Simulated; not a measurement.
# What strain does to GaP (wurtzite)

GaP built on the wurtzite prototype, relaxed with r2SCAN. Space group P6_3mc (No. 186), hexagonal; a = 3.842 Å, c = 6.337 Å in the conventional setting, 20.25 Å³ an atom. Ga has 4 P at 2.36–2.37 Å; P has 4 Ga at 2.36–2.37 Å.

The axes x, y and z are those of this cell:
```yaml
crystal:
  lattice:
    - [3.84211, 0.00000, 0.00000]
    - [-1.92106, 3.32737, 0.00000]
    - [0.00000, 0.00000, 6.33699]
  atoms:
    - { symbol: Ga, position: [0.33333, 0.66667, 0.00059] }
    - { symbol: Ga, position: [0.66667, 0.33333, 0.50059] }
    - { symbol: P, position: [0.33333, 0.66667, 0.37441] }
    - { symbol: P, position: [0.66667, 0.33333, 0.87441] }
```

Unstrained: The PBE gap is direct at Γ: 1.371 eV. r2SCAN gives a direct gap of 1.740 eV at Γ. HSE06 gives a direct gap of 2.175 eV at Γ. Meshes: PBE 12×12×4, r2SCAN 12×12×4, HSE06 6×6×4. Strains are changes of length per length, and xy shears are angles. After each strain the atoms were relaxed again with r2SCAN within the symmetry that the strain leaves, so tilts or polar shifts that break it weren't tested; points keep the names that they have in the unstrained zone. No spin polarisation. The prototype was imposed, so other structures may be more stable.

Changes of the least gap in eV (an overlap counts as a negative gap):

| strain | volume change (%) | space group | PBE | r2SCAN | HSE06 | energy rise, r2SCAN (meV/atom) |
| --- | --- | --- | --- | --- | --- | --- |
| xy shear, engineering strain (angle) +5.8 % | -0.1 | P2_1 | -0.425 | -0.574 | -0.573 | 12.4 |

Xy shear, engineering strain (angle) +5.8 %. HSE06: the gap goes from 2.175 to 1.602 eV (-0.573 eV); it turns from direct (Γ) to indirect (Γ → M [(-1/2, -1/2, 0)]); with r2SCAN the top three valence levels at Γ, grouped 2+1 from the top over 195 meV, become 1+1+1 over 401 meV. Stress change with r2SCAN, compression positive: xx -0.06, yy +0.30, zz -0.07, xy -3.39 GPa.

The meshes of the hybrids are coarse, so their gaps aren't converged to the digits shown.

The splittings at Γ are without spin-orbit coupling, which regroups them where it is of like size or larger.

Wall-clock times with 4 atoms in the input: PBE single point (2 runs), 5.9 to 16 s each; r2SCAN single point (2 runs), 13 to 34 s each; HSE06 single point (2 runs), 2.2 to 2.7 min each. They ran on 2 to 4 threads of Intel Xeon Platinum 8375C (Ice Lake), where recorded. Launch command of the longest: `dft run input.yaml --threads 2 --pin off --max-ram 2211MiB --backend cpu --events-out ev --progress --plain --runs-dir out`. Each time covers all that its run computed. Some hosts were shared, and the program was a development build.
